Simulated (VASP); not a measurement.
# Settings for ZrO₂: surface energy

ZrO₂, slab, 12 atoms in the cell. LDA; PAW potentials Zr_sv, O (LDA set). VASP 6.6.1.

Wanted: surface energy, atoms not relaxed within 0.02 J/m²; face levels within 0.04 eV.

Crystal: ZrO2, P4_2/nmc; Face: (0 0 1); Starting cell: bulk cell relaxed first with the same functional.

Face levels: vacuum level at each face, counted from the middle of the gap.

The series start from vacuum (Å): 12; k spacing (1/Å): 0.35; Cutoff ENCUT (eV): 525; LREAL: .FALSE.; ALGO: Normal; atomic planes: 18. Each series keeps the choices made before it, and each single choice may use up half of a tolerance. Times cover all steps of a run.

## Vacuum (Å)

| Vacuum (Å) | Surface energy, atoms not relaxed (J/m²) | Face levels, largest deviation (eV) | Time (s) |
|---|---|---|---|
| 7 | 1.942 | 0.000 | 236 |
| 9 | 1.941 | 0.000 | 278 |
| 12 | 1.939 | 0.000 | 404 |
| 20 (reference) | 1.936 | 0.000 | 475 |

Chosen: 7, the loosest value from which every tighter one stays within half of the tolerance.

## k spacing (1/Å)

| k spacing (1/Å) | Surface energy, atoms not relaxed (J/m²) | Face levels, largest deviation (eV) | Time (s) |
|---|---|---|---|
| 0.6 | 1.913 | 0.017 | 67 |
| 0.45 | 1.947 | 0.034 | 158 |
| 0.35 | 1.942 | 0.034 | 236 |
| 0.2 (reference) | 1.942 | 0.000 | 399 |

Chosen: 0.2; the next looser run is off by more than half of the tolerance, so convergence isn't shown beyond this value.

## Cutoff ENCUT (eV)

| Cutoff ENCUT (eV) | Surface energy, atoms not relaxed (J/m²) | Face levels, largest deviation (eV) | Time (s) |
|---|---|---|---|
| 400 | 1.950 | 0.005 | 212 |
| 460 | 1.944 | 0.001 | 354 |
| 525 | 1.942 | 0.002 | 399 |
| 725 (reference) | 1.945 | 0.000 | 567 |

Chosen: 400.

## LREAL

| LREAL | Surface energy, atoms not relaxed (J/m²) | Face levels, largest deviation (eV) | Time (s) |
|---|---|---|---|
| .FALSE. | 1.950 | 0.000 | 212 |
| Auto | 1.950 | 0.000 | 324 |

Chosen: .FALSE.; no other choice that stays within half of the tolerance saves 30 % of the time.

## ALGO

| ALGO | Surface energy, atoms not relaxed (J/m²) | Face levels, largest deviation (eV) |
|---|---|---|
| Normal | 1.950 | 0.000 |
| Fast | 1.950 | 0.000 |
| All | 1.950 | 0.000 |

Chosen: Normal.

## Atomic planes

| Atomic planes | Surface energy, atoms not relaxed (J/m²) | Face levels, largest deviation (eV) | Time (s) |
|---|---|---|---|
| 12 | 1.951 | 0.002 | 87 |
| 18 | 1.950 | 0.001 | 212 |
| 24 (reference) | 1.949 | 0.000 | 436 |

Chosen: 12.

## All choices together

| Input | Surface energy, atoms not relaxed (J/m²) | Face levels, largest deviation (eV) | Time (s) |
|---|---|---|---|
| program defaults, 7 A of vacuum, k spacing 0.5 1/A (naive) | 1.951 | 0.034 | 53 |
| chosen settings | 1.951 | 0.004 | 87 |
| reference settings throughout | 1.936 | 0.000 | 2897 |

The chosen settings stay within the tolerance of the reference run, but the reference itself isn't shown to be converged in: k spacing (1/Å).

Values of the reference run: Face levels: 6.477, 6.477 eV.

## The input

INCAR.step1:
```
SYSTEM = ZrO2
PREC = Accurate
ENCUT = 400
EDIFF = 1E-6
ISMEAR = 0
SIGMA = 0.05
LREAL = .False.
LASPH = .True.
ALGO = Normal
NELM = 120
LWAVE = .False.
LCHARG = .False.
GGA = CA
KPAR = 4
```

INCAR.step2, as INCAR.step1 but for:
```
- EDIFF = 1E-6
+ EDIFF = 1E-7
+ LVHAR = .True.
+ LVACPOTAV = .True.
+ LDIPOL = .True.
+ IDIPOL = 3
+ DIPOL = 0.5 0.5 0.5
+ AMIN = 0.01
```

KPOINTS.step1:
```
Automatic mesh
0
Gamma
  9 9 11
  0 0 0
```

KPOINTS.step2:
```
Automatic mesh
0
Gamma
  9 9 1
  0 0 0
```

POSCAR.step1:
```
ZrO2
1.0
    3.5599895752      0.0000000000      0.0000000000
    0.0000000000      3.5599895752      0.0000000000
    0.0000000000      0.0000000000      5.1088686615
Zr O
2 4
Direct
    0.5000000000      0.5000000000      0.5000000000
    0.0000000000      0.0000000000      0.0000000000
    0.5000000000      0.0000000000      0.7915796174
    0.5000000000      0.0000000000      0.2915796174
    0.0000000000      0.5000000000      0.7084203826
    0.0000000000      0.5000000000      0.2084203826
```

POSCAR.step2:
```
ZrO2
1.0
    3.5599895752      0.0000000000      0.0000000000
    0.0000000000      3.5599895752      0.0000000000
    0.0000000000      0.0000000000     16.7928877144
Zr O
4 8
Direct
    0.5000000000      0.5000000000      0.2718289099
    0.0000000000      0.0000000000      0.4239429700
    0.5000000000      0.5000000000      0.5760570300
    0.0000000000      0.0000000000      0.7281710901
    0.5000000000      0.0000000000      0.3605356288
    0.5000000000      0.0000000000      0.2084215687
    0.0000000000      0.5000000000      0.3352362511
    0.0000000000      0.5000000000      0.4873503111
    0.5000000000      0.0000000000      0.6647637489
    0.5000000000      0.0000000000      0.5126496889
    0.0000000000      0.5000000000      0.6394643712
    0.0000000000      0.5000000000      0.7915784313
```

Commands (each step's output is kept before the next begins):
```
cat potpaw_LDA.64/Zr_sv/POTCAR potpaw_LDA.64/O/POTCAR > POTCAR
cp INCAR.step1 INCAR
cp KPOINTS.step1 KPOINTS
cp POSCAR.step1 POSCAR
mpirun -np 4 vasp_std > vasp.out
rm WAVECAR CHG
cp INCAR.step2 INCAR
cp KPOINTS.step2 KPOINTS
cp POSCAR.step2 POSCAR
mpirun -np 4 vasp_std > vasp.out
```

The naive input happens to agree within the tolerance here, in 53 s.

Limits: The face is cut as in the bulk; no reconstruction is tried; the atoms keep their starting positions, so the number serves for convergence, not as the relaxed result; band edges are those on the mesh, and even and odd meshes hold different points.

The chosen input took VASP 6.6.1 87 s on 4 cores (Intel Xeon Platinum 8488C (Sapphire Rapids)), a shared host.

## An input that fails: one k point in the plane

It runs to its end, but against the unchanged starting input it is off by 0.338 J/m² in the surface energy, atoms not relaxed, 0.106 eV in the face levels.

k mesh: 6 × 6 × 1 becomes 1 × 1 × 1.

Changes against the starting input:
```
(all steps)
- KPAR = 4
```
